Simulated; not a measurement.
**Ga2As5: from a guess to a relaxed structure**

The calculation used DFT PBE, scalar-relativistic, plane waves, PAW. Cutoff 420 eV, Gaussian smearing, Γ-centred meshes. Cell and atoms relax first on a coarse mesh, the cell is then made exact in the group found at 0.06 to 0.08 Å, and last on a converged mesh; the steps can't lower the symmetry of their start. No spin polarisation.

This trial cell of Ga2As5 was written down by chemical analogy (P-3m1, No. 164). Its size is a guess.

```cif
data_structure
_symmetry_space_group_name_H-M 'P-3m1'
_symmetry_Int_Tables_number 164
_cell_length_a 3.9000
_cell_length_b 3.9000
_cell_length_c 23.5000
_cell_angle_alpha 90.000
_cell_angle_beta 90.000
_cell_angle_gamma 120.000
_cell_volume 309.55
loop_
_atom_site_label
_atom_site_type_symbol
_atom_site_symmetry_multiplicity
_atom_site_Wyckoff_symbol
_atom_site_fract_x
_atom_site_fract_y
_atom_site_fract_z
_atom_site_occupancy
Ga1 Ga 2 d 0.66667 0.33333 0.87230 1
Ga2 Ga 2 c 0.00000 0.00000 0.72770 1
As1 As 2 c 0.00000 0.00000 0.59790 1
As2 As 2 d 0.33333 0.66667 0.54470 1
As3 As 2 c 0.00000 0.00000 0.83190 1
As4 As 2 d 0.33333 0.66667 0.68720 1
As5 As 2 d 0.66667 0.33333 0.97660 1
```

Energies over the elements count from the elements' standard structures at the same level, with no fitted energy shifts.

Q: What does it relax into?

A: The symmetry stays P-3m1 (No. 164). The volume per atom grows by 10.4 %, from 22.1 to 24.4 Å³. The shortest distance goes from 2.44 Å (Ga–As) to 2.43 Å (Ga–As). Conventional cell: a = 3.958 Å, c = 25.187 Å. Ga on its first site has 3 As at 2.43 Å and 1 As at 2.60 Å; Ga on its second site has 4 As at 2.46–2.59 Å; around As on its first site lie 3 As at 2.61 Å; As on its second site has 3 As at 2.61 Å and 3 As at 3.20 Å; As on its third site is surrounded by 3 Ga at 2.43 Å and 1 Ga at 2.59 Å; 2 more sites not described.

```cif
data_structure
_symmetry_space_group_name_H-M 'P 1'
_symmetry_Int_Tables_number 1
_cell_length_a 3.9583
_cell_length_b 3.9583
_cell_length_c 25.1868
_cell_angle_alpha 90.000
_cell_angle_beta 90.000
_cell_angle_gamma 120.000
_cell_volume 341.75
loop_
_atom_site_label
_atom_site_type_symbol
_atom_site_fract_x
_atom_site_fract_y
_atom_site_fract_z
_atom_site_occupancy
Ga1 Ga 0.66667 0.33333 0.87638 1
Ga2 Ga 0.00000 0.00000 0.74107 1
Ga3 Ga 0.33333 0.66667 0.12362 1
Ga4 Ga 0.00000 0.00000 0.25893 1
As1 As 0.00000 0.00000 0.59482 1
As2 As 0.33333 0.66667 0.54460 1
As3 As 0.00000 0.00000 0.84372 1
As4 As 0.33333 0.66667 0.70461 1
As5 As 0.66667 0.33333 0.97969 1
As6 As 0.00000 0.00000 0.15628 1
As7 As 0.66667 0.33333 0.29539 1
As8 As 0.33333 0.66667 0.02031 1
As9 As 0.00000 0.00000 0.40518 1
As10 As 0.66667 0.33333 0.45540 1
```

Q: How does it come out in energy, and is it a metal?

A: The formation energy is −0.04 eV/atom and the gap on the 12×12×2 mesh of the 14-atom cell is 0 eV (a metal).

The last run used Gaussian smearing of 0.10 eV. For metals, differences of a few meV/atom aren't resolved. Weakly bound directions are ill-defined at this level, which has no dispersion term. The reference form of As is held partly by dispersion forces, which this level lacks. Symmetry constrained the relaxation, so the result can be a saddle point. Another cell of the same search, in P3m1, lies 57 meV/atom lower, so this cell isn't the stable form at this level.

Timing: 3 of the runs behind this (PBE cell relaxation; inputs of 14 atoms) took 80 s to 20 min of wall time each, on one thread of AMD EPYC 7R43 (Zen 3). Launch command: `dft run input.yaml --threads 1 --pin off --max-ram 2560MiB --backend cpu --events-out ev --progress --plain --runs-dir out`. The hosts were shared, so the times are rough. The program was a development build.
